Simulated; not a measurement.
# ZrO: the cost of one run

Program: an electronic-structure code. Level of theory: reference: DFT PBE, plane waves, PAW, scalar-relativistic, no spin polarisation. These are calculated values, not measurements.

1 further run of the same task is left out (set aside as unsound or not needed).

## 1. The system as given

The structure is cubic, space group Fm-3m (No. 225). Conventional cell: a = 4.730 Å, b = 4.730 Å, c = 4.730 Å, α = 90.00°, β = 90.00°, γ = 90.00°. Around Zr (site symmetry m-3m) lie 6 O at 2.36 Å. Around O (site symmetry m-3m) lie 6 Zr at 2.36 Å.

Structure file:

```
Zr O
1.0
     0.00000    2.36494    2.36494
     2.36494    0.00000    2.36494
     2.36494    2.36494    0.00000
Zr O
1 1
Direct
  0.00000 0.00000 0.00000
  0.50000 0.50000 0.50000
```

## 2. The reference run

input.yaml reads:

```yaml
crystal:
  lattice:
    - [0.0, 2.364943, 2.364943]
    - [2.364943, 0.0, 2.364943]
    - [2.364943, 2.364943, 0.0]
  atoms:
    - { symbol: Zr, position: [0.0, 0.0, 0.0] }
    - { symbol: O, position: [0.5, 0.5, 0.5] }
  symmetry: { tolerance: 0.0003 }
kpoints:
  mp_grid: { grid: [7, 7, 7], shift: [0, 0, 0] }
magnetization:
  spin_polarized: false
scf:
  occupations: { method: fermi_dirac }
hamiltonian:
  pseudopotentials: { kind: paw }
  xc: pbe
basis:
  ecutwfc: 420
output:
  forces: true
  stress: true
  eigenvalues: true
  write_density: true
  write_potential: true
  elf: true
  volumetric_format: npy
relax:
  max_steps: 40
  cell: {}
```

On the command line:

```bash
dft run input.yaml --threads 1 --pin off --max-ram 2560MiB --backend cpu --events-out ev --progress --plain --runs-dir out
```

**Question.** How long does this run take on 1 thread of Arm Neoverse V2, shared host, and how much memory does it need?

About 5.5 s, with a peak of 0.28 GiB.
